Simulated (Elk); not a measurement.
# Rh (fcc type) with the speed of light scaled

```
CELL_PARAMETERS angstrom
0.00000 1.87720 1.87720
1.87720 0.00000 1.87720
1.87720 1.87720 0.00000
ATOMIC_POSITIONS crystal
Rh 0.00000 0.00000 0.00000
```

The cell is held at a set volume and isn't relaxed, so it needn't be at zero pressure.

Computed with Elk 11.2.3 (with local patches); functional LDA, scalar-relativistic. Settings: a Γ-centred 20×20×20 k mesh, Fermi–Dirac smearing of 0.082 eV, R·Kmax = 7.5, lmax = 8, sphere radii Rh 2.32 bohr, no spin polarisation. Methods: all-electron APW+lo with Dirac cores.

Elk's basis wasn't converged run by run.

The speed of light is multiplied by the factor in the first column at a fixed cell: 100 is the non-relativistic limit, and factors under 1 make relativity stronger than in nature. Core levels are depths below the Fermi level (valence top where gapped). The bcc partner has the same volume and radius and a 18×18×18 mesh; energies are extrapolated to zero smearing.

```json
{"c/c0": "0.85", "Rh 3s (eV)": "604.8", "Rh 3p splitting (eV)": "35.43", "E(fcc) − E(bcc) (meV/atom)": "?", "sphere electrons − Z, Rh": "-1.708"}
{"c/c0": "0.9", "Rh 3s (eV)": "599.6", "Rh 3p splitting (eV)": "31.24", "E(fcc) − E(bcc) (meV/atom)": "-438.6", "sphere electrons − Z, Rh": "-1.701"}
{"c/c0": "1", "Rh 3s (eV)": "591.8", "Rh 3p splitting (eV)": "24.86", "E(fcc) − E(bcc) (meV/atom)": "-422.3", "sphere electrons − Z, Rh": "-1.688"}
{"c/c0": "3", "Rh 3s (eV)": "564.1", "Rh 3p splitting (eV)": "2.59", "E(fcc) − E(bcc) (meV/atom)": "?", "sphere electrons − Z, Rh": "-1.641"}
{"c/c0": "100", "Rh 3s (eV)": "560.9", "Rh 3p splitting (eV)": "0.00", "E(fcc) − E(bcc) (meV/atom)": "-354.9", "sphere electrons − Z, Rh": "?"}
```

Problem. What belongs in the row "0.85", column "E(fcc) − E(bcc) (meV/atom)"?

Solution. -449.3.

Problem. What belongs in the row "100", column "sphere electrons − Z, Rh"?

Solution. -1.635.

Problem. Give the missing entry: row "3", column "E(fcc) − E(bcc) (meV/atom)".

Solution. -362.3.

Problem. How does the Rh 3p splitting scale with c?

Solution. From c/c0 = 0.85 to 3 it falls from 35.43 to 2.59 eV, a power of c^-2.08. First-order theory gives c^−2, which holds well here.
